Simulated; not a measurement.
Method: DFT PBE, scalar-relativistic, plane waves, PAW. Settings of the last relaxation (8-atom cell): 420 eV, 8×8×8 k points, Gaussian smearing of 0.02 eV, no spin polarisation.

Formation energies are uncorrected and refer to the elements' standard structures at the same level.

Question: Propose a candidate for a tetragonal narrow-gap semiconductor with formula Te₃Pb₄Se, with a gap near 0.4 eV, a formation energy near −0.43 eV/atom and about 34 Å³ per atom, in a cell of 8 atoms.

Answer: Te₃Pb₄Se, space group I4/mmm (No. 139). Te on a site of symmetry -4m2 has 6 Pb at 3.24–3.25 Å; around Te on a site of symmetry 4/mmm lie 6 Pb at 3.25–3.37 Å; Pb on a site of symmetry mmm is surrounded by 4 Te at 3.24–3.25 Å and 2 Se at 3.25 Å; around Se lie 6 Pb at 3.11–3.25 Å; 1 more site not described.

Space group I4/mmm (No. 139). a = 6.496 Å, b = 6.496 Å, c = 12.965 Å, α = 90.00°, β = 90.00°, γ = 90.00°
```tsv
atom	site	symmetry	x	y	z
Te	4d	-4m2	0.0000	0.5000	0.2500
Te	2a	4/mmm	0.0000	0.0000	0.0000
Pb	4c	mmm.	0.5000	0.0000	0.0000
Pb	4e	4mm	0.5000	0.5000	0.2398
Se	2b	4/mmm	0.5000	0.5000	0.0000
```

| Property | Result |
| --- | --- |
| Volume per atom | 34.20 Å³ |
| Density | 7.83 g/cm³ |
| Formation energy | −0.430 eV/atom |
| Gap on the 8×8×8 mesh of the 8-atom cell | 0.44 eV |

The structure comes from a generated guess, relaxed at this level; another structure or a mixture of phases may lie lower. Other answers may fit too; this one was computed.

These runs have no spin–orbit coupling, which can matter for Pb and Te. Kohn–Sham gaps at this level usually fall short of measured ones. The missing spin–orbit coupling can work the other way here. The reference forms of Se and Te are held partly by dispersion forces, which this level lacks. A structure relaxed within its symmetry needn't be a true minimum.

Wall time of the runs with 8 atoms in the input, where recorded: PBE single point, 7.8 s; PBE cell relaxation (2 runs), 1.9 to 4.4 min each. They ran on one thread of Intel Xeon Platinum 8488C (Sapphire Rapids). Launch command: `dft run input.yaml --threads 1 --pin off --max-ram 2560MiB --backend cpu --events-out ev --progress --plain --runs-dir out`. The times give a sense of scale, and aren't a controlled comparison. The hosts were shared with other jobs. The program was a development build.
